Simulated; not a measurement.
A crystal relaxed with r2SCAN has space group P6_3/mmc (No. 194) and a = 4.274 Å, c = 7.555 Å.

```json
{"atom": "Xx", "site": "2a", "x": "0.0000", "y": "0.0000", "z": "0.0000"}
{"atom": "Se", "site": "2c", "x": "0.3333", "y": "0.6667", "z": "0.2500"}
```

With r2SCAN the gap is 0.11 eV and direct, at Γ. With HSE06 the gap is 0.14 eV and direct, at Γ. Meshes: r2SCAN 12×12×4, HSE06 6×6×2.

Question: Which element is Xx?
A. Si
B. Sn
C. Pb
D. Ge

Answer: C. Xx is Pb: PbSe in the NiAs-type structure. Around Pb lie 6 Se at 3.11 Å; around Se lie 6 Pb at 3.11 Å.

These are computed values for a spin-unpolarised cell that may be hypothetical; none is a measurement.

Spin-orbit coupling is left out; in compounds of Pb, Bi, Tl or Hg it can lower a gap by up to about 1 eV, split its edges or invert the bands.

Gaps or overlaps of about a tenth of an eV are at the limit of these meshes: between the points read a gap can be smaller or closed.

The meshes of the hybrids are coarse, so their gaps aren't converged to the digits shown.

Cost: 6 timed runs behind this (inputs of 4 atoms) needed 19 s to 6.9 min of wall time each (median 57 s), on 2 threads of Intel Xeon at 2.5 GHz (Skylake/Cascade Lake). The hosts were shared with other jobs. The program was a development build.
